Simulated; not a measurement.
All numbers below come from DFT PBE, scalar-relativistic, plane waves, PAW. All cells share a 420 eV cutoff and Γ-centred k meshes spaced at most about 0.3 Å⁻¹ (about 0.25 or finer for metals, 2π included). No spin polarisation.

Each guess is relaxed in cell and atoms at zero pressure, on a coarse mesh first where it starts far from rest and then on a converged one. The steps can't lower the symmetry of the start, but it can rise. Energies are static (0 K, no zero-point motion).

Two unrelaxed guesses for Si2P3:

A.

```yaml
crystal:
  lattice:
    - [4.25195, 0.00000, 0.00000]
    - [-2.12598, 3.68230, 0.00000]
    - [0.00000, 0.00000, 5.27389]
  atoms:
    - { symbol: Si, position: [0.00000, 0.00000, 0.00000] }
    - { symbol: Si, position: [0.33333, 0.66667, 0.50000] }
    - { symbol: P, position: [0.66667, 0.33333, 0.24227] }
    - { symbol: P, position: [0.66667, 0.33333, 0.75773] }
    - { symbol: P, position: [0.00000, 0.00000, 0.50000] }
```

B.

```yaml
crystal:
  lattice:
    - [-2.70605, 2.70605, 3.07676]
    - [2.70605, -2.70605, 3.07676]
    - [2.70605, 2.70605, -3.07676]
  atoms:
    - { symbol: Si, position: [0.68898, 0.68898, 0.00000] }
    - { symbol: Si, position: [0.31102, 0.31102, 0.00000] }
    - { symbol: P, position: [0.00000, 0.00000, 0.00000] }
    - { symbol: P, position: [0.50000, 0.00000, 0.50000] }
    - { symbol: P, position: [0.00000, 0.50000, 0.50000] }
```

Question: Do they relax into the same structure? If not, which is lower?

Answer: No. B ends lower, by 134 meV/atom. A: P-6m2 at 16.5 Å³/atom → P-6m2 at 18.0 Å³/atom; B: I4/mmm at 18.0 Å³/atom → I4/mmm at 15.8 Å³/atom. Counting P atoms around Si (those within 1.25 times the shortest such distance or 1.15 times the sum of covalent radii; a slash parts the counts of unlike sites), the end of A has Si 3/6 and the end of B has Si 5. The end of B holds Si–Si pairs (shortest 2.48 Å) and P–P nets (shortest 2.31 Å); in the end of A the shortest Si–Si distance is 3.71 Å and the shortest P–P distance is 2.53 Å, near bonding range too. End of A. Conventional cell: a = 3.714 Å, c = 7.522 Å. Around Si on its first site lie 6 P at 2.49 Å; Si on its second site has 3 P at 2.14 Å; around P on a site of symmetry 3m lie 3 Si at 2.49 Å and 1 P at 2.53 Å; 1 more site not described. End of B. Conventional cell: a = 4.611 Å, c = 7.453 Å. Around Si lie 1 Si at 2.48 Å and 5 P at 2.49–2.62 Å; around P on a site of symmetry 4/mmm lie 4 P at 2.31 Å and 2 Si at 2.49 Å; around P on a site of symmetry mmm lie 2 P at 2.31 Å and 4 Si at 2.62 Å.

Ends held by symmetry can be saddle points. Neither end is the lowest form computed: that has space group P-3m1 (No. 164) and lies 0.51 eV/atom below the better end. Even the lowest of the cells shown lies +0.41 eV/atom against the elements. Weakly bound directions are ill-defined at this level, which has no dispersion term (P-6m2), and this can change margins and order among such cells. In I4/mmm, P-6m2 an odd number of electrons in the primitive cell allows no gap without spin; a larger cell or a magnetic state could open one. Some types were kept out of the candidates beforehand, so the set may lack a known form.
